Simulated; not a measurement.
An input and the part of its output that reports the observables at the nuclei.

The cell is a structure deposited in the COD whose atoms were relaxed with PBE, the cell held.

```yaml
crystal:
  lattice:
    - [5.680099612, 0.0, 0.0]
    - [-2.840049806, 4.91911056, 0.0]
    - [0.0, 0.0, 7.309]
  atoms:
    - { symbol: K, position: [0.0, 0.0, 0.0] }
    - { symbol: K, position: [0.6666666667, 0.3333333333, 0.6744961599] }
    - { symbol: K, position: [0.3333333333, 0.6666666667, 0.3255038401] }
    - { symbol: Na, position: [0.0, 0.0, 0.5] }
    - { symbol: S, position: [0.6666666667, 0.3333333333, 0.2305245324] }
    - { symbol: S, position: [0.3333333333, 0.6666666667, 0.7694754676] }
    - { symbol: O, position: [0.6666666667, 0.3333333333, 0.028888473] }
    - { symbol: O, position: [0.3333333333, 0.6666666667, 0.971111527] }
    - { symbol: O, position: [0.8097723642, 0.1902276358, 0.303012309] }
    - { symbol: O, position: [0.8097723642, 0.6195447284, 0.303012309] }
    - { symbol: O, position: [0.3804552716, 0.1902276358, 0.303012309] }
    - { symbol: O, position: [0.1902276358, 0.8097723642, 0.696987691] }
    - { symbol: O, position: [0.6195447284, 0.8097723642, 0.696987691] }
    - { symbol: O, position: [0.1902276358, 0.3804552716, 0.696987691] }
kpoints:
  mp_grid: { grid: [5, 5, 4] }
scf:
  occupations: { method: fermi_dirac, width: 0.02 }
hamiltonian:
  xc: r2scan
  pseudopotentials: { kind: paw }
output:
  forces: true
  stress: true
  populations: true
  efg:
    quadrupole_moments_barn: { K: 0.0603, Na: 0.104, S: -0.0694, O: -0.02558 }
    contact_densities: true
```

```sh
dft run input.yaml --threads 1 --pin off --max-ram 2560MiB --backend cpu --events-out ev --progress --plain --runs-dir out
```

Of the output, the block on the nuclei alone is shown; the set-up, the SCF iterations, energies, forces and stress are cut. One atom of each set with nearly equal values is shown.

```
--- PAW observables at the nuclei: V_zz in 10²¹ V/m², potentials from the cell's mean, atoms counted from 1 ---
  atom   1  K  V_zz =    -1.292808   η = 0.0000   by run symmetry: allowed   C_q = -1.8850 MHz
            electrostatic potential = -2064.552856 V   contact ρ = 34722.475004 e/Å³
  atom   2  K  V_zz =    +0.261134   η = 0.0000   by run symmetry: allowed   C_q = +0.3807 MHz
            electrostatic potential = -2064.705620 V   contact ρ = 34722.849107 e/Å³
  atom   4  Na V_zz =    -0.050938   η = 0.0000   by run symmetry: allowed   C_q = -0.1281 MHz
            electrostatic potential = -978.592879 V   contact ρ = 5892.305743 e/Å³
  atom   5  S  V_zz =    -1.501833   η = 0.0000   by run symmetry: allowed   C_q = +2.5202 MHz
            electrostatic potential = -1623.442234 V   contact ρ = 19725.366937 e/Å³
  atom   7  O  V_zz =   +13.582076   η = 0.0000   by run symmetry: allowed   C_q = -8.4008 MHz
            electrostatic potential = -619.918144 V   contact ρ = 2153.230605 e/Å³
  atom   9  O  V_zz =   +13.976724   η = 0.0075   by run symmetry: allowed   C_q = -8.6449 MHz
            electrostatic potential = -619.667517 V   contact ρ = 2152.613188 e/Å³
```

The run took 39 s of wall time (38 s of CPU time) and 1.1 GiB at its peak, on 1 thread of Intel Xeon Platinum 8259CL CPU @ 2.50GHz (Skylake/Cascade Lake) (x86_64; 44 cores open to the job, memory cap 2.5 GiB, no GPU), a shared host with a load of 0.5 a core.

The largest force is 0.7 eV/Å, so the atoms aren't at the calculated equilibrium and relaxing them would move these values.
